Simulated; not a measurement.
**Single run: HBr**

The input file (plane waves):

```yaml
crystal:
  lattice:
    - [-2.76481102, 0.02522203, 2.79717066]
    - [2.95290576, -0.08297962, 2.98526641]
    - [-0.10820066, 5.62155142, -0.05775759]
  atoms:
    - { symbol: H, position: [0.980265, 0.983437, 0.026606], spin: 2.0 }
    - { symbol: H, position: [0.519983, 0.51775, 0.516382], spin: -4.0 }
    - { symbol: Br, position: [0.970067, 0.987511, 0.517062], spin: -4.0 }
    - { symbol: Br, position: [0.47745, 0.504403, 0.005697], spin: -2.0 }
kpoints:
  mp_grid: { grid: [5, 4, 3], shift: [0.5, 0.5, 0.0] }
magnetization:
  spin_polarized: true
scf:
  occupations: { method: fermi_dirac }
hamiltonian:
  pseudopotentials: { kind: paw }
  xc: r2scan
basis:
  ecutwfc: 500
output:
  forces: true
  stress: true
  eigenvalues: true
```

The command:

```bash
dft run input.yaml --threads 1 --pin off --max-ram 2560MiB --backend cpu --events-out ev --progress --plain --runs-dir out
```

Origin of the cell: a known structure type with other elements, at an estimated volume, so it need not be a known compound.

The smearing width isn't typed, so it takes its default of 0.1 eV.

Output (shortened):

```
SCF iter   1: F=—  HF=-5609.602651 eV  Δρ=4.85e-2  dr2=3.62e0  dr2_τ=6.20e-2  dr2_m=1.43e0  M=-2.000 μB ∫|m|=3.530 μB
SCF iter   2: F=—  HF=-5610.276759 eV  Δρ=3.51e-2  dr2=3.34e-1  dr2_τ=1.75e-2  dr2_m=9.30e-1  M=-1.930 μB ∫|m|=3.177 μB  defer=137  κ⁻¹=1.0e0(r=1)
SCF iter   3: F=—  HF=-5611.062839 eV  Δρ=3.45e-2  dr2=3.33e-1  dr2_τ=1.15e-2  dr2_m=8.04e-1  M=-1.263 μB ∫|m|=2.444 μB  defer=137  κ⁻¹=8.4e-2(r=2)
SCF iter   4: F=—  HF=-5611.678046 eV  Δρ=2.98e-2  dr2=5.01e-1  dr2_τ=6.23e-3  dr2_m=5.70e-1  M=-0.879 μB ∫|m|=2.005 μB  defer=146  κ⁻¹=6.2e-4(r=3)
SCF iter   5: F=—  HF=-5612.168472 eV  Δρ=2.77e-2  dr2=9.60e-1  dr2_τ=6.99e-3  dr2_m=4.29e-1  M=-0.550 μB ∫|m|=1.635 μB  defer=147  κ⁻¹=2.5e-4(r=4)
SCF iter   6: F=—  HF=-5612.362709 eV  Δρ=2.08e-2  dr2=5.71e-1  dr2_τ=3.34e-3  dr2_m=2.56e-1  M=-0.412 μB ∫|m|=1.472 μB  defer=140  κ⁻¹=2.1e-4(r=5)
SCF iter   7: F=—  HF=-5612.574077 eV  Δρ=1.84e-2  dr2=7.87e-1  dr2_τ=3.32e-3  dr2_m=1.74e-1  M=-0.257 μB ∫|m|=1.308 μB  defer=138  κ⁻¹=1.4e-4(r=6)
SCF iter   8: F=—  HF=-5612.732104 eV  Δρ=1.75e-2  dr2=1.05e0  dr2_τ=3.23e-3  dr2_m=1.20e-1  M=-0.154 μB ∫|m|=1.179 μB  defer=138
SCF iter   9: F=—  HF=-5612.662894 eV  Δρ=1.20e-2  dr2=4.03e-1  dr2_τ=1.50e-3  dr2_m=5.57e-2  M=-0.119 μB ∫|m|=1.129 μB  defer=138  κ⁻¹=1.0e0(r=1)
SCF iter  10: F=—  HF=-5612.652409 eV  Δρ=4.31e-3  dr2=4.22e-2  dr2_τ=3.08e-4  dr2_m=5.20e-3  M=-0.051 μB ∫|m|=1.041 μB  defer=138  κ⁻¹=6.0e-3(r=2)
[… 11 lines left out …]
SCF iter  22: F=—  HF=-5612.663277 eV  Δρ=1.66e-5  dr2=5.65e-8  dr2_τ=4.80e-9  dr2_m=1.90e-7  M=-0.017 μB ∫|m|=0.779 μB  κ⁻¹=4.2e-5(r=8)
SCF iter  23: F=—  HF=-5612.663280 eV  Δρ=1.50e-5  dr2=4.55e-8  dr2_τ=4.95e-9  dr2_m=1.54e-7  M=-0.017 μB ∫|m|=0.778 μB  κ⁻¹=1.2e-4(r=8)
SCF iter  24: F=—  HF=-5612.663284 eV  Δρ=1.30e-5  dr2=3.87e-8  dr2_τ=3.66e-9  dr2_m=1.19e-7  M=-0.017 μB ∫|m|=0.777 μB  κ⁻¹=3.5e-5(r=8)
SCF iter  25: F=—  HF=-5612.663289 eV  Δρ=9.84e-6  dr2=3.06e-8  dr2_τ=2.08e-9  dr2_m=6.75e-8  M=-0.018 μB ∫|m|=0.774 μB  κ⁻¹=4.0e-5(r=8)
SCF iter  26: F=—  HF=-5612.663294 eV  Δρ=6.41e-6  dr2=2.90e-8  dr2_τ=7.98e-10  dr2_m=2.68e-8  M=-0.018 μB ∫|m|=0.771 μB  κ⁻¹=4.0e-4(r=8)
SCF iter  27: F=—  HF=-5612.663296 eV  Δρ=4.63e-6  dr2=2.48e-8  dr2_τ=4.85e-10  dr2_m=1.28e-8  M=-0.018 μB ∫|m|=0.770 μB  κ⁻¹=2.3e-3(r=8)
SCF iter  28: F=—  HF=-5612.663297 eV  Δρ=2.69e-6  dr2=1.05e-8  dr2_τ=1.34e-10  dr2_m=3.92e-9  M=-0.018 μB ∫|m|=0.768 μB  κ⁻¹=2.5e-3(r=8)
SCF iter  29: F=—  HF=-5612.663297 eV  Δρ=1.86e-6  dr2=4.46e-9  dr2_τ=4.03e-11  dr2_m=2.00e-9  M=-0.018 μB ∫|m|=0.767 μB  κ⁻¹=3.8e-3(r=8)
SCF iter  30: F=—  HF=-5612.663297 eV  Δρ=1.23e-6  dr2=1.76e-9  dr2_τ=3.07e-11  dr2_m=7.86e-10  M=-0.019 μB ∫|m|=0.767 μB  κ⁻¹=8.8e-3(r=8)
SCF iter  31: F=-5612.663297 eV  HF=-5612.663297 eV  Δρ=5.95e-7  dr2=7.22e-10  dr2_τ=1.20e-11  dr2_m=1.15e-10  M=-0.019 μB ∫|m|=0.766 μB
SCF 1 converged in 31 iterations: F = -5612.663297 eV  dr2 = 7.22e-10
this state was not tested for a lower state beside it, because the mixer in use, unlike msr1, does not test its closes by its own steps (another_mixer; see scf.mixing.algorithm and scf.lower_state_search)
SCF converged after 31 iterations
Magnetization: -0.0186 μB (7.9907 up, 8.0093 down)
Absolute magnetization: 0.7609 μB (∫|ρ↑−ρ↓|, with the PAW one-centre terms)
Spin contamination: 0.1612 ħ² per cell (⟨S²⟩ above its minimum at these occupations)
Per-site moments (μB) at R_I (Å): [(0.299281, 1.137230), (-0.144807, 1.099400), (-0.025753, 1.099400), (-0.111381, 1.137351)]
Free energy (F): -5612.663297 eV
Harris-Foulkes:  -5612.663297 eV  (|F-HF|=5.13e-10)
Internal energy: -5612.616834 eV  (E = F + TS)
E sigma→0 (E₀):  -5612.640066 eV
Entropy (-TS):   -0.046464 eV (-11.616 meV/atom)
Fermi energy:    -0.532572 eV
--- Per-component energies (eV) ---
  E_band       = -80.752295
  E_kinetic    = 277.711668
  E_local      = -478.719666  (includes V_loc(G=0)·N_el)
  E_nonlocal   = 140.545054
  E_hartree    = 115.249458
  E_xc         = -509.249972
  E_vxc        = -240.988307  (∫ρ·V_xc dr)
  E_paw        = -4541.328977  (= ΣΔE_a)
  E_vpaw       = -22.559910  (= ΣTr[D̂ρ^β])
  E_aug_tail   = -0.000437  (compensation charges beyond the density's cutoff)
  E_vtau       = 12.760193  (kinetic-family band-sum trace: ∫τ·v_τ [+ j·A + Jᵃ·Aᵃ] dr)
  E_ewald      = -616.507575
  E_core_change = -0.316387  (= ΣΔE_core)
  E_smearing   = -0.046464  (= −TS)
  Σ components = -5612.663297   (vs F -5612.663297, Δ=0.00e0)
--- Forces (eV/Å), atoms counted from 1 ---
  atom   1  H     -0.252152     0.204631    -0.162834
  atom   2  H     -0.098147     0.243428     0.680739
  atom   3  Br     0.134057    -0.286467    -0.631922
  atom   4  Br     0.216276    -0.161591     0.113998
  max |Σ_I F_I| component: 3.36e-5 eV/Å
--- Stress (GPa, compression-positive) ---
       -6.870483       0.498835      -0.936120
        0.498835      -8.380515       0.292617
       -0.936120       0.292617      -7.328728
  P = ⅓ Tr σ = -7.5266 GPa (-75.266 kbar)
```

Caveats: a starting moment was lost; one start, so the magnetic state may not be the lowest; the k mesh is coarse if the cell is a metal.

It ran for 88 s on 1 thread of Intel(R) Xeon(R) Platinum 8259CL CPU @ 2.50GHz (Skylake/Cascade Lake), with other jobs on the host, peak memory 0.61 GiB, from the program's own first density.
